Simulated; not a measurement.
Crystal: PtSe.

```
Pt Se
1.0
     0.00000    3.03745    3.03745
     3.03745    0.00000    3.03745
     3.03745    3.03745    0.00000
Pt Se
1 1
Cartesian
  0.0000 0.0000 0.0000
  1.5187 1.5187 1.5187
```

The cell comes from a database or a generator and needn't be the stable form of this composition.

| Quantity | Value |
| --- | --- |
| Program | unnamed code |
| Task | single point |
| Functional | PBE |
| Potentials or basis | built-in PAW |
| Cutoff | 420 eV (not typed: the program's choice for these potentials) |
| k mesh | 8 × 8 × 8 |
| Occupations | fermi-dirac, width 0.05 eV |
| Spin | no spin polarisation |

On this cell: pressure -11.1 GPa; largest force zero by symmetry; band gap on the k mesh none (metal or under the smearing width).

The same run follows on a disturbed copy (atoms moved at random, drawn with an rms of 0.05 Å):

```
Pt Se
1.0
     0.00000    3.03745    3.03745
     3.03745    0.00000    3.03745
     3.03745    3.03745    0.00000
Pt Se
1 1
Direct
  0.00245 0.99969 0.00145
  0.24274 0.24209 0.26587
```

Task: What does the disturbed cell give?

Result: The energy (extrapolated to zero smearing) moves by +1.4 meV/atom; pressure -11.0 GPa; largest force 0.104 eV/Å; band gap on the k mesh none (metal or under the smearing width).

Forces on the atoms (eV/Å):
```
Pt   0.039  0.030 -0.091
Se  -0.039 -0.030  0.091
```

Stress tensor (GPa, compression positive):
```
-11.03  -0.14   0.01
 -0.14 -11.03   0.04
  0.01   0.04 -11.02
```

Run times: of two timed runs behind this (PBE single point; inputs of 2 atoms), the shorter needed 2.6 s of wall time and the longer 13 s, on one thread of Intel Xeon at 2.3 GHz. Launch command: `dft run input.yaml --threads 1 --pin off --max-ram 3584MiB --backend cpu --events-out ev --progress --plain --runs-dir out`. The hosts were shared with other jobs. The program was a development build.
